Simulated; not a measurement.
A plane-wave DFT run (scalar-relativistic PAW potentials unless the input names others): input and command.

```yaml
crystal:
  lattice:
    - [4.0802476346, 0.0, 0.0]
    - [-2.0401238173, 3.5335981053, 0.0]
    - [0.0, 0.0, 32.0]
  atoms:
    - { symbol: Lu, position: [0.0, 0.0, 0.4983670798] }
    - { symbol: Te, position: [0.3333333333, 0.6666666667, 0.5512946651] }
    - { symbol: Cl, position: [0.6666666667, 0.3333333333, 0.4503382552] }
  periodic: [true, true, false]
basis:
  ecutwfc: 420
kpoints:
  mp_grid: { grid: [9, 9, 1] }
hamiltonian:
  xc: pbe
  dispersion: d3bj
scf:
  occupations: { method: gaussian, width: 0.02 }
  algorithm: direct_min
output:
  forces: true
  eigenvalues: true
  stress: true
```

```bash
dft run input.yaml --threads 2 --pin off --max-ram 5632MiB --backend cpu --events-out ev --progress --plain --runs-dir out
```

Abridged log:
```
Basis set: ecut = 420 eV, 8987 PW (Γ), exchange–correlation on 60×60×432 points (8 copies of the dense FFT grid, shifted against one another)
Bands: 29, of which v1, the nominal top of the filled ones, is band 24 counted from 1 (23 counted from 0)
Symmetry: 6 space group operations
k-points: 12 of 81 (time reversal used)
SCF iter   1: F=—  HF=-22797.328852 eV  |F-HF|=—  |Δ(HF+E_count)|=         —  Δρ=1.10e-3  dr2=6.31e-2  ethr=1.77e-3  ⟨swp⟩=10.2  Hψ=1523  notcnv=1
SCF iter   2: F=—  HF=-22797.326546 eV  |F-HF|=—  |Δ(HF+E_count)|=   2.31e-3  Δρ=8.04e-4  dr2=1.32e-2  ethr=1.31e-4  ⟨swp⟩=6.2  Hψ=1012  notcnv=0  defer=33
SCF iter   3: F=—  HF=-22797.324196 eV  |F-HF|=—  |Δ(HF+E_count)|=   2.35e-3  Δρ=2.65e-4  dr2=6.65e-4  ethr=1.14e-6  ⟨swp⟩=5.1  Hψ=1920  notcnv=0  defer=7
SCF iter   4: F=—  HF=-22797.323966 eV  |F-HF|=—  |Δ(HF+E_count)|=   2.29e-4  Δρ=6.62e-5  dr2=4.27e-5  ethr=8.83e-7  ⟨swp⟩=3.9  Hψ=781  notcnv=0  defer=4
SCF iter   5: F=—  HF=-22797.323953 eV  |F-HF|=—  |Δ(HF+E_count)|=   1.33e-5  Δρ=1.84e-5  dr2=7.43e-6  ethr=5.68e-8  ⟨swp⟩=4.2  Hψ=943  notcnv=0  defer=1
SCF iter   6: F=—  HF=-22797.323951 eV  |F-HF|=—  |Δ(HF+E_count)|=   2.13e-6  Δρ=4.23e-6  dr2=2.57e-7  ethr=9.88e-9  ⟨swp⟩=4.4  Hψ=750  notcnv=0  defer=2
SCF iter   7: F=-22797.323951 eV  HF=-22797.323951 eV  |F-HF|=2.56e-8  |Δ(HF+E_count)|=   1.28e-8  Δρ=1.12e-6  dr2=5.00e-9  ethr=3.41e-10  ⟨swp⟩=4.8  Hψ=1091  notcnv=0  defer=1
SCF iter   8: F=-22797.323951 eV  HF=-22797.323951 eV  |F-HF|=5.17e-9  |Δ(HF+E_count)|=   5.81e-9  Δρ=6.60e-7  dr2=1.42e-9  ethr=6.64e-12  ⟨swp⟩=5.1  Hψ=1265  notcnv=0  defer=1
SCF iter   9: F=-22797.323951 eV  HF=-22797.323951 eV  |F-HF|=5.68e-10  |Δ(HF+E_count)|=   1.35e-9  Δρ=1.87e-7  dr2=2.61e-10  ethr=1.89e-12  ⟨swp⟩=4.5  Hψ=1053  notcnv=0  defer=1
SCF iter  10: F=-22797.323951 eV  HF=-22797.323951 eV  |F-HF|=6.55e-11  |Δ(HF+E_count)|=  1.75e-10  Δρ=3.60e-8  dr2=4.11e-12  ethr=1.17e-12 (applied; sched 1.00e-12)  ⟨swp⟩=5.3  Hψ=767  notcnv=1
SCF iter  11: F=-22797.323951 eV  HF=-22797.323951 eV  |F-HF|=2.91e-11  |Δ(HF+E_count)|=  7.28e-12  Δρ=1.14e-8  dr2=3.08e-12  ethr=1.00e-12  ⟨swp⟩=2.4  Hψ=642  notcnv=0
SCF iter  12: F=-22797.323951 eV  HF=-22797.323951 eV  |F-HF|=3.27e-11  |Δ(HF+E_count)|=  7.28e-12  Δρ=2.30e-9  dr2=3.49e-14  ethr=1.00e-12  ⟨swp⟩=2.0  Hψ=636  notcnv=0
SCF 1 converged in 12 iterations: F = -22797.323951 eV  dr2 = 3.49e-14
  Residual-converged pass: ⟨swp⟩=2.7  Hψ=529  notcnv=0  max |occ|·‖R‖ = 6.6e-6 eV (tolerance 6.7e-6 eV)  dr2=5.06e-14  dr2_onsite=4.32e-14  max |Δocc| = 0.0e0
SCF converged after 12 iterations
Stability not checked: this state was not tested for a lower state beside it, because a direct minimisation reached the state, and no test of it is asked (direct_minimisation; see scf.lower_state_search)
Free energy (F): -22797.323951 eV
Harris-Foulkes:  -22797.323951 eV  (|F-HF|=3.27e-11)
Internal energy: -22797.323951 eV  (E = F + TS)
E sigma→0 (E₀):  -22797.323951 eV
Fermi energy:    -4.369780 eV
  E_disp       = -0.640708  (pairwise vdW)
--- Forces (eV/Å), atoms counted from 1 ---
  atom   1  Lu     0.00000000     0.00000000     0.00302866
  atom   2  Te     0.00000000     0.00000000    -0.00183233
  atom   3  Cl     0.00000000     0.00000000    -0.00119982
--- 2D stress c σ (N/m, compression-positive) ---
       -0.011139       0.000000       0.000000
        0.000000      -0.011139       0.000000
        0.000000       0.000000       0.000000
  P = ½ c Tr σ = -0.0111 N/m
  ° read free of the cell's end (the report's vacuum.weakly_bound_levels)
```

Apart from outputs and empty bands, the input differs from a reference run on usual settings in scf.algorithm: left out → "direct_min". The reference, at the same geometry (not necessarily relaxed), gave largest force 0.003 eV/Å, gap on the mesh 1.63 eV. This run converged in 12 SCF iterations with the reference's energy to 0.01 meV/atom, largest force 0.003 eV/Å, gap on the mesh 1.63 eV.

Spin-orbit coupling is left out, which matters for the bands of heavy elements. The sheet is a generated trial structure of the 1T type, which may not exist.

It took 37 s on 2 threads of Arm Neoverse V2 (shared host), peak memory 0.73 GiB.
